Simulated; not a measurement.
## HfPd, a known structure type with other elements, at an estimated volume

```
CELL_PARAMETERS angstrom
3.20447 0.00000 0.00000
0.00000 3.20447 0.00000
0.00000 0.00000 3.20447
ATOMIC_POSITIONS crystal
Hf 0.00000 0.00000 0.00000
Pd 0.50000 0.50000 0.50000
```

Single point with r2SCAN, no spin polarisation. Cutoff 500 eV, PAW datasets, 10×10×10 Γ-centred k mesh, fermi-dirac filling (width 0.1 eV).

Is it stable against the elements?

-0.51 eV an atom against the elements' usual phases (free molecules for gases, crystals otherwise, with no correction for O₂ or N₂), so it is bound against them; other compounds may still compete. Relaxing would lower it.

Is there a gap?

It is a metal, with about 1.6 states/eV a cell as the mean within 0.25 eV of the Fermi level, mostly Hf d (70 %) and Pd d (18 %).

Which element gives electrons and which takes them?

Bader charges in e: Hf +1.55, Pd -1.55. In the mean Hf gives up most and Pd takes most.

What do density and ELF say about some of the short contacts?

Hf–Pd at 2.78 Å: least valence density 0.30 e/Å³ and ELF 0.20 there. Hf–Hf at 3.20 Å: least valence density 0.17 e/Å³ and ELF 0.20 there. Pd–Pd at 3.20 Å: least valence density 0.22 e/Å³ and ELF 0.31 there. These are pseudo-fields; inside the PAW spheres they differ from the all-electron ones.

Is the cell too large or too small?

The pressure is 19.1 GPa (compression positive), so with the atoms held at these fractions the cell would first expand.

Are the atoms at rest?

The forces vanish by the symmetry of the sites.

Origin: a known structure type with other elements, at an estimated volume, so it need not be a known compound. Caveats: atoms or cell far from equilibrium.

Run time: the run behind this (2 atoms in its input) took 15 s (wall time) on one thread (processor not recorded). The program was a development build.
